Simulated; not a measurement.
## Co, diamond: geometry optimisation

All numbers below come from DFT, BLYP, plane waves (420 eV) with PAW, scalar-relativistic. (PAW data from PBE, frozen cores regenerated.)

k-point mesh 11×11×11, Fermi-Dirac smearing 0.05 eV, starting moments 1.70, -1.70 μB. Cell and atoms relax.

Starting structure:

```
Co
1.0
     0.00000    2.46343    2.46343
     2.46343    0.00000    2.46343
     2.46343    2.46343    0.00000
Co
2
Direct
  0.12500 0.12500 0.12500
  0.87500 0.87500 0.87500
```

Task: What cell does the relaxation end in?

Result: Fd-3m (spin ignored) with a = 5.156 Å; 17.14 Å³ per atom against 14.95 at the start (14.6 %).

Task: How much energy does the relaxation gain?

Result: 88.3 meV per atom.

Path of the relaxation (the plane waves are chosen anew near the end, which can shift the energy a little):

| step | E − E(final) (meV/atom) | V (Å³/atom) | P (GPa) | max force (eV/Å) |
| --- | --- | --- | --- | --- |
| 0 | 88.29 | 14.949 | 6.69 | 0.000 |
| 1 | 74.85 | 15.392 | 3.47 | 0.000 |
| 2 | 29.98 | 15.900 | 7.77 | 0.000 |
| 3 | 6.01 | 17.103 | -0.69 | 0.000 |
| 4 | 5.69 | 16.998 | -0.05 | 0.000 |
| 5 | 5.68 | 16.990 | 0.00 | 0.000 |
| 6 | 0.34 | 16.990 | 0.78 | 0.000 |
| 7 | 0.09 | 17.116 | 0.12 | 0.000 |
| 8 | 0.10 | 17.137 | 0.01 | 0.000 |
| 9 | 0.00 | 17.137 | 0.01 | 0.000 |

Task: Which magnetic state does it end in?

Result: ferromagnetic, net 1.71 μB per atom; moments -1.73 ×2 μB.

Time and hardware: the BLYP relaxation behind this (2 atoms in its input) took 64 s on 2 threads (processor not recorded). The program was a development build.
